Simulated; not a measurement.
A relaxed cell of GaSb3 is given with its symmetry left out. The cell was found from a structure generator's guess, not taken from experiment.

Computed with DFT PBE, scalar-relativistic, plane waves, PAW. Cutoff 420 eV, Γ-centred mesh, Gaussian smearing, no spin polarisation.

```
Ga Sb
1.0
     3.14429    0.00000    0.00000
     0.00000    4.27868    0.00000
     0.00000    0.00000    8.12091
Ga Sb
1 3
Cartesian
  0.0000 2.1393 4.0605
  1.5721 0.0000 2.2504
  1.5721 0.0000 5.8705
  1.5721 2.1393 0.0000
```

Formation energies are uncorrected and refer to the elements' standard structures at the same level.

Question: Find its symmetry and describe it.

Answer: Pmmm (No. 47). Conventional cell: a = 3.144 Å, b = 4.279 Å, c = 8.121 Å. Ga is surrounded by 2 Ga at 3.14 Å and 8 Sb at 3.21 Å; Sb on a site of symmetry mm2 is surrounded by 4 Sb at 3.11–3.14 Å, 4 Ga at 3.21 Å and 1 Sb at 3.62 Å; Sb on a site of symmetry mmm is surrounded by 6 Sb at 3.11–3.14 Å.

Question: What is its formation energy per atom?

Answer: +0.09 eV/atom. A positive value: parting into the elements would lower its energy.

Question: Is it a metal?

Answer: Yes, bands cross the Fermi level on the 12×6×8 mesh.

The last run used a 12×6×8 mesh (in the run's order of axes) for its 4-atom cell and Gaussian smearing of 0.10 eV. The end has P2/m (No. 10) at a tolerance of 0.01 Å; the cell shown is made exact in the group found at 0.05 Å. These runs have no spin–orbit coupling, which can matter for Sb. A structure relaxed within its symmetry needn't be a true minimum. Another cell of the same search, in P3m1, lies 110 meV/atom lower, so this cell isn't the stable form at this level.

Timing: 3 of the runs behind this (PBE cell relaxation; inputs of 4 to 8 atoms) took 50 s to 3.3 min of wall time each, on one thread of Intel Xeon 6975P-C (Granite Rapids). Launch command: `dft run input.yaml --threads 1 --pin off --max-ram 2560MiB --backend cpu --events-out ev --progress --plain --runs-dir out`. The hosts were shared, so the times are rough. The program was a development build.
